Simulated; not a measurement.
MgSe and its competing phases

Computed with an electronic-structure code, DFT PBE, scalar-relativistic, plane waves, PAW. Settings: cutoff 420 eV, Γ-centred meshes spaced at most about 0.3 Å⁻¹ (2π included), Gaussian smearing. No spin polarisation.

Formation energies are uncorrected and refer to the elements' standard structures at the same level.

Temperature and zero-point effects are left out. The reference form of Se is held partly by dispersion forces, which this level lacks.

The competitors are the elements and 2 reference phases of this chemical system (from databases or known types: MgSe, MgSe2), relaxed at the same level; other known phases may be missing.

The candidate was reached from: 4-connected net, two elements alternating, changed on relaxing.

```cif
data_structure
_symmetry_space_group_name_H-M 'Fm-3m'
_symmetry_Int_Tables_number 225
_cell_length_a 5.5093
_cell_length_b 5.5093
_cell_length_c 5.5093
_cell_angle_alpha 90.000
_cell_angle_beta 90.000
_cell_angle_gamma 90.000
_cell_volume 167.22
loop_
_atom_site_label
_atom_site_type_symbol
_atom_site_symmetry_multiplicity
_atom_site_Wyckoff_symbol
_atom_site_fract_x
_atom_site_fract_y
_atom_site_fract_z
_atom_site_occupancy
Mg1 Mg 4 b 0.50000 0.00000 0.00000 1
Se1 Se 4 a 0.00000 0.00000 0.00000 1
```

Problem. Is it stable, and against what?

Solution. Not the lowest form: another structure of the same formula lies lower. Its formation energy is -1.242 eV/atom. The lowest competing phase at this composition is this:

```tsv
phase	space group	source	share of atoms	ΔE_f (eV/atom)
MgSe	P6_3mc (No. 186)	Materials Project	1.0000	-1.261
```

The candidate lies 19 meV/atom above this phase. The same end was reached from a cell as deposited in COD. That margin is within the range where metastable phases are often made. Checks: no imaginary mode at Γ (other wave vectors untested). It has the rock salt type.
